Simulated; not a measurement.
# YbP: input and output

input.yaml

```yaml
crystal:
  lattice:
    - [2.85961979, 2.85961979, 0.0]
    - [-2.85961979, 2.85961979, 0.0]
    - [0.0, 0.0, 5.71923957]
  atoms:
    - { symbol: Yb, position: [0.0, 0.0, 0.0], spin: 1.0 }
    - { symbol: Yb, position: [0.5, 0.5, 0.5], spin: -1.0 }
    - { symbol: P, position: [0.0, 0.0, 0.5] }
    - { symbol: P, position: [0.5, 0.5, 0.0] }
  symmetry: { detect: false, time_reversal: true }
kpoints:
  mp_grid: { grid: [6, 6, 4], shift: [0, 0, 0] }
  band_path:
    path:
      - [0.0, 0.0, 0.0]
      - [0.5, 0.5, 0.0]
      - [0.625, 0.375, 0.25]
      - [0.75, 0.0, 0.0]
      - [0.0, 0.0, 0.0]
      - [0.5, 0.0, 0.5]
      - [0.75, 0.25, 0.0]
      - [0.5, 0.5, 0.0]
    npoints: 8
magnetization:
  spin_polarized: true
scf:
  occupations: { method: fermi_dirac }
  lower_state_search: "off"
  max_iter: 200
hamiltonian:
  pseudopotentials: { kind: paw }
  xc: pbe
  hubbard:
    sites: [{ species: Yb, l: f, u_eff: 5.37 }]
    projectors: all-electron-ortho-atomic
basis:
  ecutwfc: 420
  fft_grid_basis: typed
output:
  forces: true
  stress: true
  eigenvalues: true
  bader: true
  populations: true
  elf: true
  write_potential: true
  volumetric_format: npy
  dos:
    e_range: [-12, 8]
    de: 0.05
    projected: { site_lists: { P: [P], Yb: [Yb] } }
checkpoint:
  read: saved_state
```

The run starts from an earlier solution of this cell. The state carries no moments; the state need not be the lowest.

Parts of the output:

```
Magnetization: 0.0000 μB (29.0000 up, 29.0000 down)
Absolute magnetization: 0.0000 μB (∫|ρ↑−ρ↓|, with the PAW one-centre terms)
Spin contamination: 0.0000 ħ² per cell (⟨S²⟩ above its minimum at these occupations)
Per-site moments (μB) at R_I (Å): [(7.996e-7, 1.1796), (-7.763e-7, 1.1796), (-1.974e-7, 1.1796), (1.960e-7, 1.1796)]
Free energy (F): -29104.4318 eV
Harris-Foulkes:  -29104.4318 eV  (|F-HF|=1.07e-9)
Internal energy: -29104.2939 eV  (E = F + TS)
E sigma→0 (E₀):  -29104.3629 eV
Entropy (-TS):   -0.1379 eV (-34.475 meV/atom)
Fermi energy:    9.7735 eV
--- Stress (GPa, compression-positive) ---
       -0.3697       0.0000       0.0000
        0.0000      -0.3697       0.0000
        0.0000       0.0000      -0.2093
  P = ⅓ Tr σ = -0.3162 GPa (-3.162 kbar)
--- Löwdin populations: 4 sites ---
  site symbol       q [e]    m [muB]
     0     Yb     23.9937     0.0000
     1     Yb     23.9937     0.0000
     2      P      4.9732     0.0000
     3      P      4.9732     0.0000
  spilling = 0.0011 (of n_electrons = 58.0000)
--- Bader charges: 4 sites ---
  site symbol  charge [e]  shift [e]    m [muB]
     0     Yb      1.3911     0.0000     0.0000
     1     Yb      1.3911     0.0000     0.0000
     2      P     -1.3911     0.0000     0.0000
     3      P     -1.3911     0.0000     0.0000
```

Origin: a known structure type with other elements, at an estimated volume, so it need not be a known compound.

Time and hardware: the run behind this (4 atoms in its input) needed 85 s (wall time) on one thread (processor not recorded). The program was a development build.
